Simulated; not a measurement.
**Is this Zr₃SiO₈ structure stable?**

The cell was found from a structure generator's guess, not taken from experiment.

Theory: DFT PBE, scalar-relativistic, plane waves, PAW. Cutoff 420 eV, Γ-centred 6×6×4 mesh (12-atom cell), Gaussian smearing of 0.02 eV, no spin polarisation.

```
CELL_PARAMETERS angstrom
5.94436 0.00000 0.00000
-2.97218 5.14797 0.00000
0.00000 0.00000 10.14727
ATOMIC_POSITIONS crystal
Zr 0.66667 0.33333 0.95324
Zr 0.66667 0.33333 0.56618
Zr 0.33333 0.66667 0.41879
Si 0.33333 0.66667 0.06377
O 0.03173 0.51575 0.01120
O 0.40354 0.40385 0.49282
O 0.59615 0.99970 0.49282
O 0.48425 0.51598 0.01120
O 0.00030 0.59646 0.49282
O 0.66667 0.33333 0.76095
O 0.33333 0.66667 0.22502
O 0.48402 0.96827 0.01120
```

The zero of energy is the elements' standard structures at the same level (O₂ as a molecule); no fitted shifts are applied.

Question: These tests were run: energy against the elements; random kick, then relaxation without symmetry; phonons at Γ. What do they show?

Answer:

```json
{"test": "energy against the elements", "result": "−3.084 eV/atom"}
{"test": "random kick, then relaxation without symmetry", "result": "returns"}
{"test": "phonons at Γ", "result": "lowest optical mode 21 cm⁻¹"}
```

It fails none of these tests. Whether a mixture of other phases lies lower isn't tested here. Phonons away from Γ weren't computed.

The kick test ran on a coarse mesh. The run for the phonons used a 6×6×4 k mesh.

Wall-clock times, where recorded: PBE single point (12 atoms), 9.9 s; PBE cell relaxation (2 runs, 12 atoms), 2.4 to 3.1 min each; PBE phonon run, 22 min. They ran on 4 threads of Intel Xeon at 2.7 GHz. Launch command: `dft run input.yaml --threads 4 --pin off --max-ram 8192MiB --backend cpu --events-out ev --progress --plain --runs-dir out`. This isn't a like-for-like benchmark. The hosts were shared, and the program was a development build.
